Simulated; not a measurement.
Level of theory: DFT PBE, scalar-relativistic, plane waves, PAW. All cells share a 420 eV cutoff and Γ-centred k meshes spaced at most about 0.3 Å⁻¹ (about 0.25 or finer for metals, 2π included). No spin polarisation.

Each guess is relaxed in cell and atoms at zero pressure, on a coarse mesh first where it starts far from rest and then on a converged one. The steps can't lower the symmetry of the start, but it can rise. Energies are static (0 K, no zero-point motion).

Two unrelaxed guesses for Ca3TeRu2:

A.

Space group P-4m2 (No. 115). a = 3.902 Å, b = 3.902 Å, c = 8.597 Å, α = 90.00°, β = 90.00°, γ = 90.00°
| atom | site | symmetry | x | y | z |
| --- | --- | --- | --- | --- | --- |
| Ca | 1b | -4m2 | 0.5000 | 0.5000 | 0.0000 |
| Ca | 2g | 2mm. | 0.0000 | 0.5000 | 0.3786 |
| Te | 1a | -4m2 | 0.0000 | 0.0000 | 0.0000 |
| Ru | 2g | 2mm. | 0.0000 | 0.5000 | 0.7376 |

B.

Space group P-4m2 (No. 115). a = 4.116 Å, b = 4.116 Å, c = 8.479 Å, α = 90.00°, β = 90.00°, γ = 90.00°
```tsv
atom	site	symmetry	x	y	z
Ca	2f	2mm.	0.5000	0.5000	0.7706
Ca	1d	-4m2	0.0000	0.0000	0.5000
Te	1c	-4m2	0.5000	0.5000	0.5000
Ru	2g	2mm.	0.0000	0.5000	0.6147
```

Question: Do they relax into the same structure? If not, which is lower?

Answer: No. A ends lower, by 0.45 eV/atom. A: P-4m2 at 21.8 Å³/atom → P-4m2 at 24.2 Å³/atom; B: P-4m2 at 23.9 Å³/atom → P-4m2 at 35.2 Å³/atom. Counting Ca or Ru atoms around Te (for each partner element, those within 1.25 times its shortest distance or 1.15 times the sum of covalent radii, where it is the nearest in units of that sum or under 1.3), the end of A has Te 12 and the end of B has Te 10. End of A. Conventional cell: a = 4.435 Å, c = 7.395 Å. Ca on a site of symmetry -4m2 is surrounded by 4 Ru at 2.75 Å, 4 Te at 3.14 Å and 4 Ca at 3.49 Å; around Te lie 4 Ru at 2.75 Å, 4 Ca at 3.14 Å and 4 Ca at 3.49 Å; Ru has 2 Ca at 2.75 Å, 2 Te at 2.75 Å, 1 Ca at 3.08 Å and 4 Ca at 3.31 Å; 1 more site not described. End of B. Conventional cell: a = 4.498 Å, c = 10.439 Å. Around Ca on a site of symmetry 2mm lie 2 Ru at 2.83 Å and 1 Te at 3.22 Å; around Te lie 4 Ru at 2.71 Å and 6 Ca at 3.18–3.22 Å; Ru has 2 Te at 2.71 Å and 4 Ca at 2.71–2.83 Å; 1 more site not described.

Ends held by symmetry can be saddle points. Spin–orbit coupling, which can matter for Te, is left out.
